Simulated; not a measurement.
This Be₃ZnSe₄ structure is the end of a relaxation. The cell was found from a structure generator's guess, not taken from experiment.

These are results of an electronic-structure code, DFT PBE, scalar-relativistic, plane waves, PAW, not measurements. Cutoff 420 eV, Γ-centred mesh, Gaussian smearing, no spin polarisation.

```
Be Zn Se
1.0
     3.74725    0.00000    0.00000
    -1.87363    3.24522    0.00000
     0.00000    0.00000   12.41168
Be Zn Se
3 1 4
Direct
  0.33333 0.66667 0.01254
  0.33333 0.66667 0.49281
  0.66667 0.33333 0.25312
  0.66667 0.33333 0.75621
  0.33333 0.66667 0.19393
  0.33333 0.66667 0.67293
  0.66667 0.33333 0.43433
  0.66667 0.33333 0.95414
```

Energies over the elements count from the elements' standard structures at the same level, with no fitted energy shifts.

(1) What space group does it have?

(2) How far does it lie from the elements in energy?

(3) Is it a metal?

Results:

(1) P3m1 (No. 156), with Be and Zn ordered on wurtzite sites. Conventional cell: a = 3.747 Å, c = 12.412 Å. Be on its first site has 4 Se at 2.25–2.28 Å; Be on its second site is surrounded by 4 Se at 2.24–2.28 Å; Zn is surrounded by 4 Se at 2.40–2.46 Å; Se on its first site has 4 Be at 2.25–2.28 Å; 4 more sites not described.

(2) −0.733 eV/atom.

(3) No, the gap on the 6×6×2 mesh is 2.61 eV.

The last run used a 6×6×2 mesh (in the run's order of axes) for its 8-atom cell and Gaussian smearing of 0.02 eV. Kohn–Sham gaps at this level usually fall short of measured ones. The reference form of Se is held partly by dispersion forces, which this level lacks. A later test with randomly moved atoms came back to the same energy, though modes that don't fit the test's cell weren't probed. Another cell of Be3ZnSe4 relaxed alike, in P-4m2, lies 20 meV/atom lower, so this cell isn't the stable form at this level.

Wall time of the runs with 8 atoms in the input, where recorded: PBE single point, 4.8 s; PBE cell relaxation (3 runs), 10 to 29 s each. They ran on one thread of Intel Xeon 6975P-C (Granite Rapids). Launch command: `dft run input.yaml --threads 1 --pin off --max-ram 2560MiB --backend cpu --events-out ev --progress --plain --runs-dir out`. Each time covers all that its run computed. The hosts were shared, so the times are rough. The program was a development build.
